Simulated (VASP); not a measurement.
**YN in VASP: one cell, several levels of theory**

Aim: gap, levels, forces and stress of YN (rocksalt), under -2.0 % equal strain in all directions at fixed geometry. Runs: PBE, r2SCAN. The results are then set beside those of the unnamed code for the same cell.

Code: VASP 6.6.1. PAW datasets, plane waves. No spin polarisation and no zero-point or thermal motion.

## Step 1: The cell

The cell comes from an earlier relaxation with r2SCAN in another program.

The symmetry is Fm-3m (No. 225, cubic); conventional cell a = 4.798 Å, 13.81 Å³ an atom. Around Y lie 6 N at 2.40 Å; around N lie 6 Y at 2.40 Å.

Structure file:

```
CELL_PARAMETERS angstrom
0.00000 2.39909 2.39909
2.39909 0.00000 2.39909
2.39909 2.39909 0.00000
ATOMIC_POSITIONS crystal
Y 0.00000 0.00000 0.00000
N 0.50000 0.50000 0.50000
```

## Step 2: PBE at this geometry

INCAR

```
ENCUT = 520.000000
SIGMA = 0.020000
EDIFF = 1.00e-07
GGA = PE
PREC = Accurate
IBRION = -1
ISIF = 2
ISMEAR = -1
NBANDS = 15
NELM = 120
NSW = 0
LASPH = .TRUE.
LCHARG = .TRUE.
LELF = .TRUE.
LWAVE = .FALSE.
LREAL = .FALSE.
```

KPOINTS

```
KPOINTS created by Atomic Simulation Environment
0
Gamma
10 10 10
0 0 0
```

KPOINTS_OPT

```
special points
7
Reciprocal
0.0000000000 0.0000000000 0.0000000000 1
0.5000000000 0.0000000000 0.5000000000 1
0.6250000000 0.2500000000 0.6250000000 1
0.3750000000 0.3750000000 0.7500000000 1
0.5000000000 0.5000000000 0.5000000000 1
0.5000000000 0.2500000000 0.7500000000 1
0.0000000000 0.5000000000 0.5000000000 1
```

POSCAR

```
Y  N
 1.0000000000000000
     0.0000000000000000    2.3990871798000000    2.3990871798000000
     2.3990871798000000    0.0000000000000000    2.3990871798000000
     2.3990871798000000    2.3990871798000000    0.0000000000000000
 Y   N
   1   1
Cartesian
  0.0000000000000000  0.0000000000000000  0.0000000000000000
  2.3990871797999995  2.3990871797999995  2.3990871797999995
```

The run uses the recommended PBE PAW datasets (16 valence electrons a neutral cell).

The run is started by

```console
mpirun -np 1 vasp_std
```

Standard output, without the iteration lines:

```text
POSCAR found type information on POSCAR Y N
 POSCAR found :  2 types and       2 ions
 LDA part: xc-table for (Slater+PW92), standard interpolation
 POSCAR, INCAR and KPOINTS ok, starting setup
 FFT: planning ... GRIDC
 FFT: planning ... GRID_SOFT
 FFT: planning ... GRID
 WAVECAR not read
 entering main loop
 Start KPOINTS_OPT (optional k-point list driver)
k-point batch [1-7\7]
```

OSZICAR:

```text
N       E                     dE             d eps       ncg     rms          rms(c)
DAV:   1     0.531786876439E+02    0.53179E+02   -0.85079E+03  1410   0.108E+03
DAV:   2    -0.188897327631E+02   -0.72068E+02   -0.66230E+02  1874   0.230E+02
DAV:   3    -0.217874206698E+02   -0.28977E+01   -0.28805E+01  1735   0.397E+01
DAV:   4    -0.218405255286E+02   -0.53105E-01   -0.53076E-01  1720   0.499E+00
DAV:   5    -0.218413546623E+02   -0.82913E-03   -0.82911E-03  1698   0.515E-01    0.348E+01
DAV:   6    -0.183800410564E+02    0.34613E+01   -0.85401E+00  1557   0.252E+01    0.361E+01
DAV:   7    -0.181820299296E+02    0.19801E+00   -0.52772E-01  1775   0.648E+00    0.257E+01
DAV:   8    -0.181798525648E+02    0.21774E-02   -0.20758E-01  2197   0.410E+00    0.974E+00
DAV:   9    -0.181610644932E+02    0.18788E-01   -0.29088E-02  1990   0.177E+00    0.170E+00
DAV:  10    -0.181615033479E+02   -0.43885E-03   -0.35170E-03  1579   0.525E-01    0.365E-01
DAV:  11    -0.181615011823E+02    0.21656E-05   -0.20030E-04  1746   0.123E-01    0.269E-01
DAV:  12    -0.181614941183E+02    0.70641E-05   -0.13562E-05  1824   0.302E-02    0.864E-02
DAV:  13    -0.181614954995E+02   -0.13813E-05   -0.11946E-06  1509   0.110E-02    0.369E-03
DAV:  14    -0.181614955872E+02   -0.87708E-07   -0.11208E-07  1414   0.298E-03
   1 F= -.18161496E+02 E0= -.18161455E+02  d E =-.817920E-04
       N       E                     dE             ncg
DAV:   1     0.232216756360E+01   -0.47576E+04      210
DAV:   2    -0.439436838571E+03   -0.44176E+03      280
DAV:   3    -0.456745285226E+03   -0.17308E+02      274
DAV:   4    -0.457031149907E+03   -0.28586E+00      232
DAV:   5    -0.457032978501E+03   -0.18286E-02      266
DAV:   6    -0.457032996295E+03   -0.17794E-04      246
DAV:   7    -0.457032996489E+03   -0.19450E-06      258
DAV:   8    -0.457032996491E+03   -0.18713E-08      189
```

The lines after F= are the extra pass for the points of KPOINTS_OPT, at fixed density; their E is not a total energy.

Parts of OUTCAR:

```text
k-points           NKPTS =     47   k-points in BZ     NKDIM =     47   number of bands    NBANDS=     15

   NELECT =      16.0000    total number of electrons

   dimension x,y,z NGX =    28 NGY =   28 NGZ =   28
   dimension x,y,z NGXF=    56 NGYF=   56 NGZF=   56

  energy-cutoff  :      520.00
  volume of cell :       27.62
      direct lattice vectors                 reciprocal lattice vectors
     0.000000000  2.399087180  2.399087180    -0.208412601  0.208412601  0.208412601
     2.399087180  0.000000000  2.399087180     0.208412601 -0.208412601  0.208412601
     2.399087180  2.399087180  0.000000000     0.208412601  0.208412601 -0.208412601

 k-points in reciprocal lattice and weights: KPOINTS created by Atomic Simulation Env
   0.00000000  0.00000000  0.00000000       0.001
   0.10000000  0.00000000  0.00000000       0.008
   0.20000000  0.00000000  0.00000000       0.008
   0.30000000  0.00000000  0.00000000       0.008
   0.40000000  0.00000000  0.00000000       0.008
   0.50000000  0.00000000  0.00000000       0.004
   0.10000000  0.10000000  0.00000000       0.006
   0.20000000  0.10000000  0.00000000       0.024
[... 39 more k-points ...]

 E-fermi :   4.5398

 k-point     1 :       0.0000    0.0000    0.0000
  band No.  band energies     occupation
      1     -36.0963      2.00000
      2     -15.6861      2.00000
      3     -15.6861      2.00000
      4     -15.6861      2.00000
      5      -8.5598      2.00000
      6       4.4974      1.78565
      7       4.4974      1.78565
      8       4.4974      1.78564
      9       7.7227      0.00000
     10       7.7227      0.00000
     11       7.7227      0.00000
     12       9.1826      0.00000
     13       9.8459      0.00000
     14       9.8459      0.00000
     15      15.5110      0.00000

 k-point     2 :       0.1000    0.0000    0.0000
  band No.  band energies     occupation
      1     -36.0818      2.00000
      2     -15.8421      2.00000
      3     -15.6955      2.00000
      4     -15.6955      2.00000
      5      -8.3544      2.00000
      6       3.8629      2.00000
      7       4.1310      2.00000
      8       4.1310      2.00000
      9       7.8097      0.00000
     10       7.9844      0.00000
     11       7.9844      0.00000
     12       9.7540      0.00000
     13      10.3923      0.00000
     14      10.3923      0.00000
     15      16.2064      0.00000

 k-point     3 :       0.2000    0.0000    0.0000
  band No.  band energies     occupation
      1     -36.0437      2.00000
      2     -16.2195      2.00000
      3     -15.7201      2.00000
      4     -15.7201      2.00000
      5      -7.8390      2.00000
      6       2.6190      2.00000
      7       3.3939      2.00000
      8       3.3939      2.00000
      9       8.0588      0.00000
     10       8.6803      0.00000
     11       8.6803      0.00000
     12      10.9750      0.00000
     13      11.6943      0.00000
     14      11.6943      0.00000
     15      17.8727      0.00000

 k-point     4 :       0.3000    0.0000    0.0000
  band No.  band energies     occupation
      1     -35.9961      2.00000
      2     -16.6381      2.00000
      3     -15.7502      2.00000
      4     -15.7502      2.00000
      5      -7.2258      2.00000
      6       1.4212      2.00000
      7       2.7080      2.00000
      8       2.7080      2.00000
      9       8.6555      0.00000
     10       9.6796      0.00000
     11       9.6796      0.00000
     12      12.0445      0.00000
     13      13.2399      0.00000
     14      13.2399      0.00000
     15      19.0839      0.00000

 k-point     5 :       0.4000    0.0000    0.0000
  band No.  band energies     occupation
      1     -35.9572      2.00000
      2     -16.9479      2.00000
      3     -15.7742      2.00000
      4     -15.7742      2.00000
      5      -6.7295      2.00000
      6       0.5678      2.00000
      7       2.2526      2.00000
      8       2.2526      2.00000
      9       9.6392      0.00000
     10      10.7165      0.00000
     11      10.7165      0.00000
     12      12.1712      0.00000
     13      14.6290      0.00000
     14      14.6290      0.00000
     15      19.0989      0.00000

[... the tables of k-points 6 to 47 left out ...]

  Total        2.0675484      2.0675484      2.0675484      0.0000000      0.0000000     -0.0000000
  in kB      119.9494292    119.9494292    119.9494292      0.0000000      0.0000000     -0.0000000
  external PRESSURE =     119.9494292 kB  Pullay stress =       0.0000000 kB

 POSITION                                       TOTAL-FORCE (eV/Angst)
 -----------------------------------------------------------------------------------
      0.00000      0.00000      0.00000         0.000000      0.000000      0.000000
      2.39909      2.39909      2.39909        -0.000000     -0.000000     -0.000000
 -----------------------------------------------------------------------------------
    total drift:                                0.000000      0.000000      0.000000

  FREE ENERGIE OF THE ION-ELECTRON SYSTEM (eV)
  ---------------------------------------------------
  free  energy   TOTEN  =       -18.1614955872 eV

  energy  without entropy=      -18.1614137952  energy(sigma->0) =      -18.16145469
```

Hardware: 1 MPI rank of Intel Xeon Platinum 8488C, shared host.

The levels at the points of KPOINTS_OPT are read from vasprun.xml.

Levels at the named points, in eV from the top of band v (v: the last filled band by count, c: the next):

```
point    v−1      v     c   c+1
    Γ   0.00   0.00  3.23  3.23
    X  -0.34  -0.34  0.08  7.22
    U  -1.51  -1.36  2.50  6.57
    K  -1.51  -1.36  2.50  6.57
    L  -2.40  -2.40  5.99  6.71
    W  -1.50  -1.50  4.14  4.14
```

PBE gives an indirect gap of 0.08 eV, from Γ to X; the least direct gap is 0.42 eV. The pressure is 11.99 GPa; the forces vanish within 0.01 eV/Å.

Axes a, b and c in the maps are those of this run's conventional cell (a, b, c = 4.798, 4.798, 4.798 Å).

Density in a lattice plane of the grid's cell (edges 4.80 and 4.80 Å, at 0.000 of the third edge), which holds Y and N.

Ten even steps from '0' (0.12 e/Å³) to '9' (5.02 e/Å³):
```
886420001246664210002468
654210000124442100001245
332100000011111000000123
110000000000000000000001
000000000000000000000000
000000000001110000000000
111000000123332100000011
442100001245654210000124
664210002468886420001246
775310012479997421001357
664210002468886420001246
442100001245654210000124
111000000123332100000011
000000000001110000000000
000000000000000000000000
110000000000000000000001
332100000011111000000123
654210000124442100001245
886420001246664210002468
997421001357775310012479
```
Columns run along the first of these edges and rows up along the second, over one cell in 24 and 20 even steps from the bottom left corner. Atoms in the plane (fractional): Y at (0.00, 0.00), Y at (0.50, 0.50), N at (0.00, 0.50), N at (0.50, 0.00).

ELF in the same plane.

Ten even steps from '0' (0.07) to '9' (0.82):
```
888863148996469984136888
888751148999899984115788
776520037899999873002567
432100013555655531000123
111100000111111100000111
655531000123432100013555
999873002567776520037899
899984115788888751148999
469984136888888863148996
037984136887778863148973
469984136888888863148996
899984115788888751148999
999873002567776520037899
655531000123432100013555
111100000111111100000111
432100013555655531000123
776520037899999873002567
888751148999899984115788
888863148996469984136888
778863148973037984136887
```
Columns run along the first of these edges and rows up along the second, over one cell in 24 and 20 even steps from the bottom left corner. Atoms in the plane (fractional): Y at (0.00, 0.00), Y at (0.50, 0.50), N at (0.00, 0.50), N at (0.50, 0.00).

Both are smooth fields of the valence electrons: close to the nuclei they are not physical.

The highest ELF values outside the cores: 0.83 in the shell around N, 0.6 Å from N.

## Step 3: r2SCAN

INCAR

```
ENCUT = 520.000000
SIGMA = 0.020000
EDIFF = 1.00e-07
ALGO = Normal
METAGGA = R2SCAN
PREC = Accurate
IBRION = -1
ISIF = 2
ISMEAR = -1
NBANDS = 15
NELM = 120
NSW = 0
LASPH = .TRUE.
LCHARG = .FALSE.
LWAVE = .FALSE.
LREAL = .FALSE.
```

KPOINTS is that of step 2.

KPOINTS_OPT is that of step 2.

POSCAR is that of step 2.

The run is started by

```console
mpirun -np 1 vasp_std
```

Standard output, without the iteration lines:

```text
POSCAR found type information on POSCAR Y N
 POSCAR found :  2 types and       2 ions
 -----------------------------------------------------------------------------
|                                                                             |
|                                                                             |
|     You enforced a specific xc type in the INCAR file but a different       |
|     I HOPE YOU KNOW WHAT YOU ARE DOING!                                     |
|                                                                             |
 -----------------------------------------------------------------------------

 LDA part: xc-table for (None), standard interpolation
 POSCAR, INCAR and KPOINTS ok, starting setup
 FFT: planning ... GRIDC
 FFT: planning ... GRID_SOFT
 FFT: planning ... GRID
 WAVECAR not read
 entering main loop
 Start KPOINTS_OPT (optional k-point list driver)
k-point batch [1-7\7]
```

OSZICAR:

```text
N       E                     dE             d eps       ncg     rms          rms(c)
DAV:   1     0.349586646162E+02    0.34959E+02   -0.86709E+03  1410   0.111E+03
DAV:   2    -0.385647102079E+02   -0.73523E+02   -0.67663E+02  1895   0.235E+02
DAV:   3    -0.416082392863E+02   -0.30435E+01   -0.30190E+01  1842   0.411E+01
DAV:   4    -0.416495719036E+02   -0.41333E-01   -0.41321E-01  1606   0.462E+00
DAV:   5    -0.416500110960E+02   -0.43919E-03   -0.43919E-03  1746   0.397E-01    0.364E+01
DAV:   6    -0.331838611514E+02    0.84661E+01   -0.59538E+00  1711   0.231E+01    0.346E+01
DAV:   7    -0.333589943463E+02   -0.17513E+00   -0.43295E-01  1641   0.583E+00    0.223E+01
DAV:   8    -0.333845159367E+02   -0.25522E-01   -0.10910E-01  2158   0.300E+00    0.243E+00
DAV:   9    -0.333806103732E+02    0.39056E-02   -0.15641E-02  1641   0.979E-01    0.582E-01
DAV:  10    -0.333805299173E+02    0.80456E-04   -0.13454E-03  1655   0.430E-01    0.240E-01
DAV:  11    -0.333805556491E+02   -0.25732E-04   -0.20842E-04  1586   0.146E-01    0.658E-02
DAV:  12    -0.333805450954E+02    0.10554E-04   -0.23532E-05  1789   0.517E-02    0.603E-02
DAV:  13    -0.333805465562E+02   -0.14608E-05   -0.76143E-06  1557   0.292E-02    0.843E-03
DAV:  14    -0.333805464472E+02    0.10899E-06   -0.50502E-07  1788   0.696E-03    0.178E-03
DAV:  15    -0.333805464208E+02    0.26389E-07   -0.41930E-08  1174   0.242E-03
   1 F= -.33380546E+02 E0= -.33380546E+02  d E =-.167985E-07
       N       E                     dE             ncg
DAV:   1    -0.498691397255E+02   -0.48097E+04      210
DAV:   2    -0.512148143074E+03   -0.46228E+03      280
DAV:   3    -0.529975928633E+03   -0.17828E+02      274
DAV:   4    -0.530311041234E+03   -0.33511E+00      253
DAV:   5    -0.530313373514E+03   -0.23323E-02      252
DAV:   6    -0.530313396998E+03   -0.23484E-04      260
DAV:   7    -0.530313397258E+03   -0.25987E-06      265
DAV:   8    -0.530313397261E+03   -0.31769E-08      182
```

OUTCAR, selected sections:

```text
k-points           NKPTS =     47   k-points in BZ     NKDIM =     47   number of bands    NBANDS=     15

   NELECT =      16.0000    total number of electrons

   dimension x,y,z NGX =    28 NGY =   28 NGZ =   28
   dimension x,y,z NGXF=    56 NGYF=   56 NGZF=   56

  energy-cutoff  :      520.00
  volume of cell :       27.62
      direct lattice vectors                 reciprocal lattice vectors
     0.000000000  2.399087180  2.399087180    -0.208412601  0.208412601  0.208412601
     2.399087180  0.000000000  2.399087180     0.208412601 -0.208412601  0.208412601
     2.399087180  2.399087180  0.000000000     0.208412601  0.208412601 -0.208412601

 k-points in reciprocal lattice and weights: KPOINTS created by Atomic Simulation Env
   0.00000000  0.00000000  0.00000000       0.001
   0.10000000  0.00000000  0.00000000       0.008
   0.20000000  0.00000000  0.00000000       0.008
   0.30000000  0.00000000  0.00000000       0.008
   0.40000000  0.00000000  0.00000000       0.008
   0.50000000  0.00000000  0.00000000       0.004
   0.10000000  0.10000000  0.00000000       0.006
   0.20000000  0.10000000  0.00000000       0.024
[... 39 more k-points ...]

 E-fermi :   4.6079

 k-point     1 :       0.0000    0.0000    0.0000
  band No.  band energies     occupation
      1     -37.5613      2.00000
      2     -16.4916      2.00000
      3     -16.4916      2.00000
      4     -16.4916      2.00000
      5      -9.4326      2.00000
      6       4.3650      1.99999
      7       4.3650      1.99999
      8       4.3650      1.99999
      9       8.0315      0.00000
     10       8.0315      0.00000
     11       8.0315      0.00000
     12       9.8055      0.00000
     13      10.1989      0.00000
     14      10.1989      0.00000
     15      16.1903      0.00000

 k-point     2 :       0.1000    0.0000    0.0000
  band No.  band energies     occupation
      1     -37.5463      2.00000
      2     -16.6541      2.00000
      3     -16.5005      2.00000
      4     -16.5005      2.00000
      5      -9.2242      2.00000
      6       3.7530      2.00000
      7       3.9982      2.00000
      8       3.9982      2.00000
      9       8.1263      0.00000
     10       8.2979      0.00000
     11       8.2979      0.00000
     12      10.3666      0.00000
     13      10.7582      0.00000
     14      10.7582      0.00000
     15      16.8897      0.00000

 k-point     3 :       0.2000    0.0000    0.0000
  band No.  band energies     occupation
      1     -37.5069      2.00000
      2     -17.0461      2.00000
      3     -16.5237      2.00000
      4     -16.5237      2.00000
      5      -8.7041      2.00000
      6       2.5185      2.00000
      7       3.2489      2.00000
      8       3.2489      2.00000
      9       8.4004      0.00000
     10       9.0110      0.00000
     11       9.0110      0.00000
     12      11.5986      0.00000
     13      12.1051      0.00000
     14      12.1051      0.00000
     15      18.5584      0.00000

 k-point     4 :       0.3000    0.0000    0.0000
  band No.  band energies     occupation
      1     -37.4577      2.00000
      2     -17.4799      2.00000
      3     -16.5520      2.00000
      4     -16.5520      2.00000
      5      -8.0906      2.00000
      6       1.3157      2.00000
      7       2.5441      2.00000
      8       2.5441      2.00000
      9       9.0245      0.00000
     10      10.0365      0.00000
     11      10.0365      0.00000
     12      12.6766      0.00000
     13      13.7163      0.00000
     14      13.7163      0.00000
     15      19.7426      0.00000

 k-point     5 :       0.4000    0.0000    0.0000
  band No.  band energies     occupation
      1     -37.4175      2.00000
      2     -17.8004      2.00000
      3     -16.5746      2.00000
      4     -16.5746      2.00000
      5      -7.5995      2.00000
      6       0.4602      2.00000
      7       2.0738      2.00000
      8       2.0738      2.00000
      9      10.0427      0.00000
     10      11.1022      0.00000
     11      11.1022      0.00000
     12      12.7358      0.00000
     13      15.1634      0.00000
     14      15.1634      0.00000
     15      19.8779      0.00000

[... the tables of k-points 6 to 47 left out ...]

  Total        2.0168871      2.0168871      2.0168871      0.0000000      0.0000000      0.0000000
  in kB      117.0102970    117.0102970    117.0102970      0.0000000      0.0000000      0.0000000
  external PRESSURE =     117.0102970 kB  Pullay stress =       0.0000000 kB

 POSITION                                       TOTAL-FORCE (eV/Angst)
 -----------------------------------------------------------------------------------
      0.00000      0.00000      0.00000         0.000000      0.000000     -0.000000
      2.39909      2.39909      2.39909        -0.000000     -0.000000      0.000000
 -----------------------------------------------------------------------------------
    total drift:                                0.000000      0.000000      0.000000

  FREE ENERGIE OF THE ION-ELECTRON SYSTEM (eV)
  ---------------------------------------------------
  free  energy   TOTEN  =       -33.3805464208 eV

  energy  without entropy=      -33.3805464040  energy(sigma->0) =      -33.38054641
```

Hardware: 1 MPI rank of Intel Xeon Platinum 8488C, shared host.

The levels at the points of KPOINTS_OPT are read from vasprun.xml.

Near the gap, in eV above the top of the last filled band v; c is the band after it:

```
point    v−1      v     c   c+1
    Γ   0.00   0.00  3.67  3.67
    X  -0.35  -0.35  0.49  7.71
    U  -1.52  -1.39  2.93  7.14
    K  -1.52  -1.39  2.93  7.14
    L  -2.45  -2.45  6.57  7.25
    W  -1.49  -1.49  4.62  4.62
```

The r2SCAN gap is 0.49 eV and indirect (Γ to X), with 0.83 eV as the least direct one. The pressure is 11.70 GPa; the forces vanish within 0.01 eV/Å.

## Step 4: Summary

```
 level  gap (eV)  pressure (GPa)  unnamed: gap (eV)  unnamed: pressure (GPa)
   PBE      0.08           11.99              0.09                   12.23
r2SCAN      0.49           11.70              0.47                   11.62
```

The gap spans 0.08 eV (PBE) to 0.49 eV (r2SCAN). The two programs agree on the gap within 0.02 eV, far less than the spread between functionals. Datasets and cutoffs are each program's own.

Wall time of the runs with 2 atoms in the input: PBE single point, 33 s; r2SCAN single point, 1.7 min. They ran on one MPI rank of Intel Xeon Platinum 8488C. The times give a sense of scale, and aren't a controlled comparison. The machines were shared, so the times are rough.
